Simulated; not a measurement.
Level of theory: DFT PBE, scalar-relativistic, plane waves, PAW. Several structures of TaMo2Au2 were relaxed, and the powder pattern of one of them was computed from 10° to 70° in 2θ (λ = 1.5406 Å; lines under 1 % are left out).

Cu Kα1 powder pattern (kinematic, no thermal factors).
```csv
2θ (°),relative intensity
17.74,2
25.18,27
28.23,12
30.98,1
35.92,16
35.93,8
38.18,100
40.34,55
44.38,3
46.30,8
48.15,24
51.70,16
51.72,5
53.43,11
55.12,3
58.38,6
59.94,3
59.96,6
64.56,3
64.58,4
67.54,24
67.56,4
```

Problem. Which structure gives it?
A. Space group P-3m1 (No. 164), trigonal, a = 2.990 Å, c = 11.285 Å. Ta is surrounded by 6 Au at 2.91 Å and 6 Ta at 2.99 Å; Mo is surrounded by 3 Mo at 2.52 Å, 3 Au at 2.94 Å and 6 Mo at 2.99 Å; Au is surrounded by 3 Ta at 2.91 Å, 3 Mo at 2.94 Å and 6 Au at 2.99 Å.
B. Space group I4/mmm (No. 139), tetragonal, a = 3.830 Å, c = 12.747 Å. Around Ta lie 8 Mo at 2.93 Å; Mo has 1 Mo at 2.23 Å, 4 Au at 2.82 Å and 4 Ta at 2.93 Å; Au has 4 Au at 2.71 Å and 4 Mo at 2.82 Å.
C. Space group P4/mbm (No. 127), tetragonal, a = 7.064 Å, c = 3.533 Å. Ta is surrounded by 4 Au at 2.75 Å, 8 Mo at 3.17 Å and 2 Ta at 3.53 Å; Mo is surrounded by 6 Au at 2.67–2.76 Å, 4 Ta at 3.17 Å and 1 Mo at 3.31 Å; around Au lie 6 Mo at 2.67–2.76 Å, 1 Au at 2.67 Å and 2 Ta at 2.75 Å.

Solution. C. Its strongest line, at 2θ = 38.18°, has d = λ/(2 sin θ) = 2.355 Å and is the (2 1 1) reflection of the conventional P4/mbm cell with a = 7.064 Å, c = 3.533 Å. The others have their strongest lines at 42.3° (A); 36.0° (B).

The cells needn't be stable.
